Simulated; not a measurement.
# Ba2BiSbO6: the cost of one run

Computed with an electronic-structure code (DFT PBEsol, scalar-relativistic, plane waves, PAW, unless a step's input says otherwise).

**1. The structure to begin with**

The structure is trigonal, space group R-3 (No. 148). Conventional cell: a = 6.057 Å, b = 6.057 Å, c = 14.781 Å, α = 90.00°, β = 90.00°, γ = 120.00°. Around Ba (site symmetry 3) lie 12 O at 2.84 to 3.23 Å. Around Sb (site symmetry -3) lie 6 O at 1.99 Å. Bi (site symmetry -3) has 6 O at 2.30 Å as nearest neighbours. O (site symmetry 1) is surrounded by 1 Sb at 1.99 Å and 1 Bi at 2.30 Å and 1 Ba at 2.84 Å.

As a file:

```
CELL_PARAMETERS angstrom
3.02858 1.74855 4.92710
-3.02858 1.74855 4.92710
0.00000 -3.49710 4.92710
ATOMIC_POSITIONS crystal
Ba 0.25110 0.25110 0.25110
Ba 0.74890 0.74890 0.74890
Sb 0.50000 0.50000 0.50000
Bi 0.00000 0.00000 0.00000
O 0.76354 0.69998 0.26791
O 0.26791 0.76354 0.69998
O 0.69998 0.26791 0.76354
O 0.23646 0.30002 0.73209
O 0.73209 0.23646 0.30002
O 0.30002 0.73209 0.23646
```

The structure comes from the Crystallography Open Database.

(A quick probe on a coarse mesh, which set the mesh and smearing, is not shown.)

**3. Relaxing cell and atoms**

The input, input.yaml:

```yaml
crystal:
  lattice:
    - [3.0285790398, 1.7485509239, 4.9271]
    - [-3.0285790398, 1.7485509239, 4.9271]
    - [0.0, -3.4971018478, 4.9271]
  atoms:
    - { symbol: Ba, position: [0.2511, 0.2511, 0.2511] }
    - { symbol: Ba, position: [0.7489, 0.7489, 0.7489] }
    - { symbol: Sb, position: [0.5, 0.5, 0.5] }
    - { symbol: Bi, position: [0.0, 0.0, 0.0] }
    - { symbol: O, position: [0.76354, 0.69998, 0.26791] }
    - { symbol: O, position: [0.26791, 0.76354, 0.69998] }
    - { symbol: O, position: [0.69998, 0.26791, 0.76354] }
    - { symbol: O, position: [0.23646, 0.30002, 0.73209] }
    - { symbol: O, position: [0.73209, 0.23646, 0.30002] }
    - { symbol: O, position: [0.30002, 0.73209, 0.23646] }
basis:
  ecutwfc: 420
kpoints:
  mp_grid: { grid: [6, 6, 6] }
hamiltonian:
  xc: pbesol
scf:
  occupations: { method: gaussian, width: 0.02 }
output:
  forces: true
  stress: true
  eigenvalues: true
  write_density: true
  write_potential: true
  elf: true
  volumetric_format: npy
relax:
  adjacent_minimum: "off"
  f_tol: 0.005
  max_steps: 80
  cell: { stress_tol: 0.05 }
```

Run with:

```sh
$ dft run input.yaml --threads 2 --pin off --max-ram 5120MiB --backend cpu --events-out ev --progress --plain --runs-dir out
```

Q: Estimate wall time and peak memory on 2 threads of Intel Xeon 6975P-C (Granite Rapids), shared host.

About 61 s, with a peak of 0.76 GiB.
